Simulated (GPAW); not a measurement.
CoTe, 2 atoms in the cell. It takes space group Pm-3m (No. 221, cubic). The conventional cell has a = 3.493 Å, b = 3.493 Å, c = 3.493 Å, α = 90.00°, β = 90.00°, γ = 90.00°. Co (site symmetry m-3m) is surrounded by 8 Te at 3.03 Å. Around Te (site symmetry m-3m) lie 8 Co at 3.03 Å. The cell comes from a database or a generator and needn't be the stable form of this composition.

```yaml
Program: GPAW 26.7.0
Task: single point from a typed occupation
Functional: PBEsol
Potentials_or_basis: PAW data sets generated in the run's folder for this functional
Cutoff: 600 eV
Basis: pw
k_mesh: 5 × 5 × 5
Occupations: gaussian, width 0.05 eV
Spin: collinear spin, ferromagnetic start
Starting_moments: "[3.0, 0.0] μB"
Hubbard_terms: Co d U = 5 eV
Maxiter: 120
start_of_the_occupation_matrix: random
cycles_with_the_matrix_held: 9
symmetry: point_group=False
```

Potentials or basis: PAW data sets generated in the run's folder for this functional, pw.

Run with:

```bash
$ gpaw-setup -f PBEsol Co Te
$ OMP_NUM_THREADS=1 python run.py
```

Hardware: 1 thread of Arm Neoverse V2, on a shared host.

Question: How long does it take, and how much memory?

Answer: Run time: 4.6 min on 1 thread of Arm Neoverse V2 (shared host), peak memory 0.22 GiB. Counts: scf iterations 83, plane waves 1432, bands 19, k points 63.
